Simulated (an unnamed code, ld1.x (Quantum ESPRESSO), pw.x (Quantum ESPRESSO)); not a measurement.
# nitrogen (N): does the TM potential hold in the solid?

nitrogen (N), norm-conserving Troullier–Martins (Kleinman–Bylander form), made with ld1.x (Quantum ESPRESSO) 7.5 (PBE, scalar-relativistic). Core [He], reference 2s2 2p3. Waves: 2p (bound): rc 1.80 bohr; 3d channel at 0.35 Ry: rc 1.75 bohr; 2s (bound): rc 1.15 bohr. Local part: the s channel. Core correction: none.

Atomic tests: cutoffs needed: 45 Ry and 110 Ry (the cutoffs (Ry, on a coarse ladder) from which the occupation-weighted sum of valence levels, in a spherical-Bessel basis at the reference potential, stays within 10 and 1 mRy of its value at 400 Ry); ghost test: no extra level below or beside the all-electron valence levels (p, d, s, f tested) (spherical-Bessel basis up to 400 Ry, 20 bohr box); largest excitation error: +1919 meV (all-electron minus pseudo) for 2s1 2p0, out of 7 test configurations.

Crystal test: bcc N in pw.x 7.5, no spin, 18³ k-points, Fermi–Dirac smearing 0.01 Ry, cutoffs 135/540 Ry. The reference is all-electron LAPW (unnamed code) with the same functional, mesh and smearing; V0 and B0 come from Birch–Murnaghan fits to the pressures at five volumes. Errors are pseudo minus all-electron; Δ is the rms difference of the E(V) curves that follow from these fits, minima aligned, over ±6 % about the mean V0. Mesh and smearing are coarse, so the numbers serve the comparison and aren't converged zero-temperature values; the lattice is a test structure that the element need not adopt. Spin polarisation is left out.

All-electron: a0 = 2.438 Å (V0 = 7.24 Å³/atom), B0 = 184.8 GPa.

Task: How far does the potential miss the all-electron equation of state?

Result: mean pressure error (GPa): +0.80; a0 (Å): 2.441; a0 error (%): +0.14; B0 error (%): -0.8; Δ (meV/atom): 1.3.

```tsv
V (Å³/atom)	P all-electron (GPa)	P pseudo (GPa)
6.885	10.40	11.29
7.066	4.82	5.66
7.247	-0.09	0.70
7.428	-4.43	-3.67
7.609	-8.24	-7.53
```

Task: At the middle volume, how do free energy and pressure move when the wave cutoff is lowered (ecutrho kept at four times it)?

Result:

```json
{"cutoff (Ry)": "61", "shift of F (meV/atom)": "+73.1", "shift of P (GPa)": "-0.47"}
{"cutoff (Ry)": "81", "shift of F (meV/atom)": "+42.8", "shift of P (GPa)": "-2.35"}
{"cutoff (Ry)": "108", "shift of F (meV/atom)": "+5.6", "shift of P (GPa)": "-0.97"}
```

The run at the middle volume (195 k-points, 5 iterations) took about 19 s on one core of a shared host (Neoverse-V1, 32 threads, 247 GiB, load 21).
